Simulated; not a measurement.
**What a trial cell of Ba₃Te relaxes into**

Computed with DFT PBE, scalar-relativistic, plane waves, PAW. Cutoff 420 eV, Γ-centred k mesh, Gaussian smearing, no spin polarisation in the final step.

This is the end of a relaxation of cell and atoms.

```yaml
crystal:
  lattice:
    - [0.00000, 4.48741, 4.48741]
    - [4.48741, 0.00000, 4.48741]
    - [4.48741, 4.48741, 0.00000]
  atoms:
    - { symbol: Ba, position: [0.50000, 0.50000, 0.50000] }
    - { symbol: Ba, position: [0.25000, 0.25000, 0.25000] }
    - { symbol: Ba, position: [0.75000, 0.75000, 0.75000] }
    - { symbol: Te, position: [0.00000, 0.00000, 0.00000] }
```

Formation energies are uncorrected and refer to the elements' standard structures at the same level.

Problem. What space group does it have?

Solution. Fm-3m (No. 225). Conventional cell: a = 8.975 Å. Ba on Wyckoff site b (1 atom of the primitive cell) is coordinated by 8 Ba at 3.89 Å and 6 Te at 4.49 Å; Ba on Wyckoff site c (2 atoms of the primitive cell) is coordinated by 4 Ba at 3.89 Å, 4 Te at 3.89 Å and 6 Ba at 4.49 Å; around Te lie 8 Ba at 3.89 Å and 6 Ba at 4.49 Å.

Problem. What is its formation energy per atom?

Solution. -0.37 eV/atom.

Problem. Is it a metal?

Solution. Yes, bands cross the Fermi level on the 10×10×10 mesh.

The final run used a 10×10×10 mesh on its 4-atom cell and 0.10 eV smearing. For metals, differences of a few meV/atom aren't resolved. Spin–orbit coupling is left out. The cell came from a trial start, so Ba₃Te may not exist in this structure.

Cost: 3 runs of about 0.85 core-minutes in all, on Intel Xeon 6975P-C (Granite Rapids) (shared hosts).